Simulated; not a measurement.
# Ag, A15: geometry optimisation

Level of theory: DFT, RPBE, plane waves (420 eV) with PAW, scalar-relativistic. The PAW files were generated under PBE, with cores re-solved for the functional.

k-point mesh 5×5×5, Fermi-Dirac smearing 0.1 eV, no spin polarisation. Cell and atoms relax.

Starting structure:

```
Ag
1.0
     5.14829    0.00000    0.00000
     0.00000    5.14829    0.00000
     0.00000    0.00000    5.14829
Ag
8
Direct
  0.00000 0.00000 0.00000
  0.50000 0.50000 0.50000
  0.25000 0.00000 0.50000
  0.75000 0.00000 0.50000
  0.50000 0.25000 0.00000
  0.50000 0.75000 0.00000
  0.00000 0.50000 0.25000
  0.00000 0.50000 0.75000
```

**Question.** What cell does the relaxation end in?

**Answer.** Pm-3n with a = 5.367 Å; 19.32 Å³ per atom against 17.06 at the start (13.3 %).

**Question.** How much energy does the relaxation gain?

**Answer.** 74.6 meV per atom.

Path of the relaxation (the plane waves are chosen anew near the end, which can shift the energy a little):

```json
{"step": "0", "E − E(final) (meV/atom)": "74.59", "V (Å³/atom)": "17.057", "P (GPa)": "12.21", "max force (eV/Å)": "0.000"}
{"step": "1", "E − E(final) (meV/atom)": "2.19", "V (Å³/atom)": "19.675", "P (GPa)": "-1.18", "max force (eV/Å)": "0.000"}
{"step": "2", "E − E(final) (meV/atom)": "0.84", "V (Å³/atom)": "19.412", "P (GPa)": "-0.32", "max force (eV/Å)": "0.000"}
{"step": "3", "E − E(final) (meV/atom)": "0.71", "V (Å³/atom)": "19.322", "P (GPa)": "0.00", "max force (eV/Å)": "0.000"}
{"step": "4", "E − E(final) (meV/atom)": "0.00", "V (Å³/atom)": "19.322", "P (GPa)": "-0.04", "max force (eV/Å)": "0.000"}
```

The RPBE relaxation behind this (8 atoms in its input) needed 9.3 s on 4 threads of Arm Neoverse V1, with a peak memory of 0.6 GiB. Launch command: `dft run input.yaml --threads 4 --pin off --max-ram 8192MiB --backend cpu --events-out ev --progress --plain --runs-dir out`. The host was shared, so the time is rough. The program was a development build.
